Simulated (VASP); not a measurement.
A run of VASP 6.6.1 is set up as follows.

Contents of INCAR:

```
SYSTEM = ZrN
PREC = Accurate ; ENCUT = 520
EDIFF = 1E-6 ; ISMEAR = 1
SIGMA = 0.1 ; LREAL = .False.
LASPH = .True. ; NELM = 100
ALGO = Fast ; ISIF = 2
LWAVE = .False. ; LCHARG = .True.
LDIPOL = .True. ; IDIPOL = 3
DIPOL = 0.5 0.5 0.500 ; GGA = PE
LELF = .True. ; LVHAR = .True.
LVACPOTAV = .True. ; NBANDS = 63
```

KPOINTS

```
regular mesh
0
Gamma
  12 12 1
  0 0 0
```

The input POSCAR:

```
ZrN
1.0
    3.2492474845      0.0000000000      0.0000000000
    0.0000000000      3.2492474845      0.0000000000
    0.0000000000      0.0000000000     25.4878247293
Zr N
6 6
Direct
    0.0000000000      0.0000000000      0.2797885499
    0.5000000000      0.5000000000      0.3659167866
    0.0000000000      0.0000000000      0.4534376866
    0.5000000000      0.5000000000      0.5465623149
    0.0000000000      0.0000000000      0.6340832156
    0.5000000000      0.5000000000      0.7202114493
    0.5000000000      0.5000000000      0.2724158978
    0.0000000000      0.0000000000      0.3638849787
    0.5000000000      0.5000000000      0.4568594241
    0.0000000000      0.0000000000      0.5431405789
    0.5000000000      0.5000000000      0.6361150196
    0.0000000000      0.0000000000      0.7275840979
```

Potentials or basis: VASP PAW PBE potentials, release 64 (Zr_sv, N).

Launch:

```sh
$ cat potpaw_PBE.64/Zr_sv/POTCAR potpaw_PBE.64/N/POTCAR > POTCAR
$ mpirun -np 1 vasp_std > vasp.out
```

(1) Predict the largest force.

(2) Predict the work function of the upper face.

(3) What does it give for the band gap on the k mesh?

(4) Predict the work function of the lower face.

Answers

(1) 0.019 eV/Å.

(2) 2.28 eV.

(3) none (metal or under the smearing width).

(4) 2.28 eV.

The PBE single point behind this (12 atoms in its input) took 11 min (wall time) on one MPI rank of Intel Xeon 6975P-C (Granite Rapids). The host was shared with other jobs.
